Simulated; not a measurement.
# LaSi2Ni2 (element-swapped structure): how the settings move a relaxation

Question: which choices in the input matter for LaSi2Ni2 (element-swapped structure)?

Program: an electronic-structure code. Level of theory: reference: DFT PBE, plane waves, PAW, scalar-relativistic, no spin polarisation. These are calculated values, not measurements.

1 further run of the same task is left out (it didn't finish).

## (1) The starting structure

Symmetry: I4/mmm, No. 139, tetragonal system. Conventional cell: a = 4.087 Å, b = 4.087 Å, c = 9.790 Å, α = 90.00°, β = 90.00°, γ = 90.00°. Around Ni (site symmetry -4m2) lie 4 Si at 2.38 Å. Si (site symmetry 4mm) is surrounded by 4 Ni at 2.38 Å and 1 Si at 2.45 Å and 4 La at 3.14 Å. La (site symmetry 4/mmm) is surrounded by 8 Si at 3.14 Å and 8 Ni at 3.19 Å.

Coordinates:

```cif
data_structure
_symmetry_space_group_name_H-M 'P 1'
_symmetry_Int_Tables_number 1
_cell_length_a 4.0865
_cell_length_b 4.0865
_cell_length_c 5.6844
_cell_angle_alpha 68.933
_cell_angle_beta 68.933
_cell_angle_gamma 90.000
_cell_volume 81.75
loop_
_atom_site_label
_atom_site_type_symbol
_atom_site_fract_x
_atom_site_fract_y
_atom_site_fract_z
_atom_site_occupancy
Ni1 Ni 0.75000 0.25000 0.50000 1
Ni2 Ni 0.25000 0.75000 0.50000 1
Si1 Si 0.37500 0.37500 0.25000 1
Si2 Si 0.62500 0.62500 0.75000 1
La1 La 0.00000 0.00000 0.00000 1
```

## (2) Baseline

input.yaml reads:

```yaml
crystal:
  lattice:
    - [0.0, 4.086512, 0.0]
    - [4.086512, 0.0, 0.0]
    - [2.043256, 2.043256, -4.895105]
  atoms:
    - { symbol: Ni, position: [0.75, 0.25, 0.5] }
    - { symbol: Ni, position: [0.25, 0.75, 0.5] }
    - { symbol: Si, position: [0.375, 0.375, 0.25] }
    - { symbol: Si, position: [0.625, 0.625, 0.75] }
    - { symbol: La, position: [0.0, 0.0, 0.0] }
  symmetry: { tolerance: 0.0003 }
kpoints:
  mp_grid: { grid: [5, 5, 5], shift: [0, 0, 0] }
magnetization:
  spin_polarized: false
scf:
  occupations: { method: fermi_dirac, width: 0.0558 }
hamiltonian:
  pseudopotentials: { kind: paw }
  xc: pbe
basis:
  ecutwfc: 420
output:
  forces: true
  stress: true
  eigenvalues: true
relax:
  max_steps: 40
  cell: {}
```

Run with:

```
$ dft run input.yaml --threads 1 --pin off --max-ram 2560MiB --backend cpu --events-out ev --progress --plain --runs-dir out
```

Output, cut to the lines that bear on the results:

```text
Warning: RAYON_NUM_THREADS=1 ignored (pool sized by the plan → 1); use --threads N
[...]
Pseudopotentials: kind: paw
Pseudopotential: Ni, paw, valence charge 18, recommended cutoff 420 eV (normal), Ni.paw
Pseudopotential: Si, paw, valence charge 4, recommended cutoff 420 eV (normal), Si.paw
Pseudopotential: La, paw, valence charge 11, recommended cutoff 420 eV (normal), La.paw
Functional definition: PBE
[...]
Crystal: 5 atoms, lattice volume = 81.746 Å³
Basis set: ecut = 420 eV, 1653 PW (Γ), exchange–correlation on 60×60×80 points (8 copies of the dense FFT grid, shifted against one another)
Bands: 33, of which v1, the nominal top of the filled ones, is band 28 counted from 1 (27 counted from 0)
Symmetry: 16 space group operations
Space group: I4/mmm (ITA 139), of the structure as read, at distance tolerance 1.3e-3 Å
k-points: 18 of 125
[...]
SCF iter   1: F=—  HF=-19205.000792 eV  |F-HF|=—  |Δ(HF+E_count)|=         —  Δρ=4.38e-3  dr2=1.09e-2  ethr=1.77e-3  ⟨swp⟩=5.9  Hψ=2435  notcnv=0
[...]
relax step   1: F+E_penalty+E_count = -19204.99968351 eV  Δ(F+E_penalty+E_count) = +0.000e0 eV  max|allowed force component| = 7.496e-1 eV/Å  Δτ_max = 0.0000 Å  P = -0.015 GPa  Ω = 81.746 Å³  (7 SCF iters, dr2 threshold 1.00e-7 eV, accepted)
[...]
SCF converged after 6 iterations
Free energy (F): -19205.060776 eV
[...]
E sigma→0 (E₀):  -19205.042324 eV
Entropy (-TS):   -0.036904 eV (-7.381 meV/atom)
Fermi energy:    13.068937 eV
[...]
--- Forces (eV/Å), atoms counted from 1 ---
  atom   1  Ni     0.00000000     0.00000000     0.00000000
  atom   2  Ni     0.00000000    -0.00000000     0.00000000
  atom   3  Si     0.00000000     0.00000000    -0.00391455
  atom   4  Si     0.00000000     0.00000000     0.00391455
  atom   5  La     0.00000000     0.00000000     0.00000000
[...]
--- Stress (GPa, compression-positive) ---
       -0.015289       0.000000       0.000000
        0.000000      -0.015289       0.000000
        0.000000       0.000000      -0.001582
  P = ⅓ Tr σ = -0.0107 GPa (-0.107 kbar)
--- Band table (eV; the first three rows and the last of 18) ---
[...]
--- Relaxed structure (5 steps of the walk, 5 accepted, 1 SCFs on fresh bases) ---
  F+E_penalty+E_count = -19205.06077584 eV   max|allowed force component| = 3.915e-3 eV/Å   (the final SCF, on the basis selected at the relaxed cell)
  cell:  # Å, volume = 82.2731 Å³
    - [0.0, 4.120452575234054, 0.0]
    - [4.120452575234054, 0.0, 0.0]
    - [2.060226287617027, 2.060226287617027, -4.845828409083001]
  atoms:
    - { symbol: Ni, position: [0.75, 0.25, 0.5] }
    - { symbol: Ni, position: [0.25, 0.75, 0.5] }
    - { symbol: Si, position: [0.3669518198698659, 0.3669518198698659, 0.26609636026026817] }
    - { symbol: Si, position: [0.6330481801301341, 0.6330481801301341, 0.7339036397397318] }
    - { symbol: La, position: [2.651003089475377e-35, -9.072321683982402e-35, 0.0] }
```

It took 23 s on 1 thread of Intel Xeon Platinum 8259CL at 2.50GHz (Skylake/Cascade Lake), shared host; peak memory 0.47 GiB.

## (3) Changing settings: dispersion d4

Edit input.yaml of step 2 so:

```diff
@@ -21,2 +21,3 @@
   xc: pbe
+  dispersion: d4
 basis:
```

Run with:

```
$ dft run input.yaml --threads 1 --pin off --max-ram 2560MiB --backend cpu --events-out ev --progress --plain --runs-dir out
```

Output, cut to the lines that bear on the results:

```text
Warning: RAYON_NUM_THREADS=1 ignored (pool sized by the plan → 1); use --threads N
[...]
[... 5 set-up lines as earlier in the session ...]
[...]
Crystal: 5 atoms, lattice volume = 81.746 Å³
Basis set: ecut = 420 eV, 1653 PW (Γ), exchange–correlation on 60×60×80 points (8 copies of the dense FFT grid, shifted against one another)
Bands: 33, of which v1, the nominal top of the filled ones, is band 28 counted from 1 (27 counted from 0)
[... 2 set-up lines as earlier in the session ...]
k-points: 18 of 125
[...]
        0.003429       0.000000       0.000000
        0.000000       0.003429      -0.000000
        0.000000      -0.000000       0.001414
  P = ⅓ Tr σ = 0.0028 GPa (0.028 kbar)
--- Band table (eV; the first three rows and the last of 18) ---
[...]
--- Relaxed structure (6 steps of the walk, 6 accepted, 1 SCFs on fresh bases) ---
  F+E_penalty+E_count = -19207.15059611 eV   max|allowed force component| = 1.538e-4 eV/Å   (the final SCF, on the basis selected at the relaxed cell)
  cell:  # Å, volume = 79.7269 Å³
    - [0.0, 4.078641403888992, 0.0]
    - [4.078641403888992, 0.0, 0.0]
    - [2.039320701944496, 2.039320701944496, -4.792628773374315]
  atoms:
    - { symbol: Ni, position: [0.7499999999999999, 0.24999999999999994, 0.5] }
    - { symbol: Ni, position: [0.24999999999999994, 0.7499999999999999, 0.5] }
    - { symbol: Si, position: [0.36840338683173757, 0.36840338683173757, 0.2631932263365248] }
    - { symbol: Si, position: [0.6315966131682623, 0.6315966131682623, 0.7368067736634751] }
    - { symbol: La, position: [-7.087584335685581e-20, -7.087584335685596e-20, 1.4175168671371154e-19] }
```

It took 30 s on 1 thread of Intel Xeon Platinum 8259CL at 2.50GHz (Skylake/Cascade Lake), shared host; peak memory 0.47 GiB.

The energy moves by -418.0 meV/atom, nearly all of it the dispersion term itself (-424.1 meV/atom); that offset belongs to the model and is no gain or loss of stability; the final volume goes from 82.27 to 79.73 Å³.

## (4) Changed: symmetry.detect false, tolerance left out

Edit input.yaml of step 2 so:

```diff
@@ -11,3 +11,3 @@
     - { symbol: La, position: [0.0, 0.0, 0.0] }
-  symmetry: { tolerance: 0.0003 }
+  symmetry: { detect: false }
 kpoints:
```

Run with:

```
$ dft run input.yaml --threads 1 --pin off --max-ram 2560MiB --backend cpu --events-out ev --progress --plain --runs-dir out
```

Output, cut to the lines that bear on the results:

```text
Warning: RAYON_NUM_THREADS=1 ignored (pool sized by the plan → 1); use --threads N
the start keeps a symmetry that the run doesn't impose, so 5 atoms are moved at random by 1.00e-2 Å, to let the relaxation leave a saddle point. relax.escape_saddle: false keeps them in place
[...]
[... 5 set-up lines as earlier in the session ...]
[...]
Crystal: 5 atoms, lattice volume = 81.746 Å³
Basis set: ecut = 420 eV, 1653 PW (Γ), exchange–correlation on 60×60×80 points (8 copies of the dense FFT grid, shifted against one another)
Bands: 33, of which v1, the nominal top of the filled ones, is band 28 counted from 1 (27 counted from 0)
Symmetry: 1 space group operations
k-points: 63 of 125 (time reversal used)
[...]
WARN: the relaxation ended near the 16 symmetry operations of its rattled start. A stable structure does so, and so can a saddle point along a move or strain that wasn't checked. `relax.random_displacement` or `relax.escape_saddle: true` tries the moves, and a distorted `crystal.lattice` a strain
[...]
--- Stress (GPa, compression-positive) ---
       -0.003081       0.000381      -0.000137
        0.000381      -0.002322       0.000159
       -0.000137       0.000159      -0.016697
  P = ⅓ Tr σ = -0.0074 GPa (-0.074 kbar)
--- Band table (eV; the first three rows and the last of 63) ---
[...]
--- Relaxed structure (5 steps of the walk, 5 accepted, 1 SCFs on fresh bases) ---
  F+E_penalty+E_count = -19205.06077686 eV   max|allowed force component| = 7.511e-4 eV/Å   (the final SCF, on the basis selected at the relaxed cell)
  cell:  # Å, volume = 82.2763 Å³
    - [-1.5127193783035247e-5, 4.120103827588527, -5.765630184384483e-5]
    - [4.120123941355225, -1.5127193783035247e-5, 9.600915753242779e-6]
    - [2.060042906443819, 2.060113414879291, -4.846838149302765]
  atoms:
    - { symbol: Ni, position: [0.7512326225606534, 0.25068653146770437, 0.49917345553538633] }
    - { symbol: Ni, position: [0.25133663360544056, 0.750698817475075, 0.49917303838055904] }
    - { symbol: Si, position: [0.3681630201722579, 0.36760531053027146, 0.2653566883425815] }
    - { symbol: Si, position: [0.6344002026779152, 0.6337829589946807, 0.732990202898184] }
    - { symbol: La, position: [0.0012839067990157301, 0.0006917532260184905, -0.0008283333953775332] }
```

It took 2 min on 1 thread of Intel Xeon Platinum 8259CL at 2.50GHz (Skylake/Cascade Lake), shared host; peak memory 0.51 GiB.

With the changed use of symmetry the energy agrees within 0.5 meV/atom. Cost: 2 min against 23 s.

## (5) Variant: accuracy high

Edit input.yaml of step 2 so:

```diff
@@ -30 +30,2 @@
   cell: {}
+accuracy: high
```

Run with:

```
$ dft run input.yaml --threads 1 --pin off --max-ram 2560MiB --backend cpu --events-out ev --progress --plain --runs-dir out
```

Output, cut to the lines that bear on the results:

```text
Warning: RAYON_NUM_THREADS=1 ignored (pool sized by the plan → 1); use --threads N
[...]
[... 5 set-up lines as earlier in the session ...]
[...]
Crystal: 5 atoms, lattice volume = 81.746 Å³
Basis set: ecut = 420 eV, 1653 PW (Γ), exchange–correlation on 64×64×90 points (8 copies of the dense FFT grid, shifted against one another)
Bands: 33, of which v1, the nominal top of the filled ones, is band 28 counted from 1 (27 counted from 0)
[... 2 set-up lines as earlier in the session ...]
k-points: 18 of 125
[...]
--- Stress (GPa, compression-positive) ---
       -0.015265       0.000000       0.000000
        0.000000      -0.015265       0.000000
        0.000000       0.000000      -0.001563
  P = ⅓ Tr σ = -0.0107 GPa (-0.107 kbar)
--- Band table (eV; the first three rows and the last of 18) ---
[...]
--- Relaxed structure (5 steps of the walk, 5 accepted, 1 SCFs on fresh bases) ---
  F+E_penalty+E_count = -19205.06077585 eV   max|allowed force component| = 3.913e-3 eV/Å   (the final SCF, on the basis selected at the relaxed cell)
  cell:  # Å, volume = 82.2731 Å³
    - [0.0, 4.120452311219581, 0.0]
    - [4.120452311219581, 0.0, 0.0]
    - [2.0602261556097905, 2.0602261556097905, -4.845828258986974]
  atoms:
    - { symbol: Ni, position: [0.75, 0.25, 0.5] }
    - { symbol: Ni, position: [0.25, 0.75, 0.5] }
    - { symbol: Si, position: [0.36695180494231716, 0.36695180494231716, 0.2660963901153657] }
    - { symbol: Si, position: [0.6330481950576828, 0.6330481950576828, 0.7339036098846343] }
    - { symbol: La, position: [7.087584335685578e-20, 7.087584335685575e-20, -1.4175168671371154e-19] }
```

It took 24 s on 1 thread of Intel Xeon Platinum 8259CL at 2.50GHz (Skylake/Cascade Lake), shared host; peak memory 0.48 GiB.

The changed input (accuracy level) leaves the energy the same to the digits printed.

## (6) Comparison

```tsv
run	ending	energy change	pressure (GPa)	gap (eV)	force (eV/Å)	cycles	time
reference	converged	0	0.0	0.00	0.00	38	23 s
1: dispersion d4	converged	-418.0 meV/atom (offset of the dispersion model)	0.0	0.00	0.00	43	30 s
2: symmetry.detect false, tolerance left out	converged	0.0 meV/atom	0.0	0.00	0.00	38	2 min
3: accuracy high	converged	0.0 meV/atom	0.0	0.00	0.00	38	24 s
```

What this shows: Of the converged runs whose energies compare with the reference's, none moves it noticeably. Of the variants the dearest is «symmetry.detect false, tolerance left out» (2 min), the cheapest «accuracy high» (24 s), on a shared host. The reference leaves spin out although Ni can carry a moment, so its state need not be the lowest.

The reference is no final answer either: its mesh is coarse for a cell with so small a gap or none.
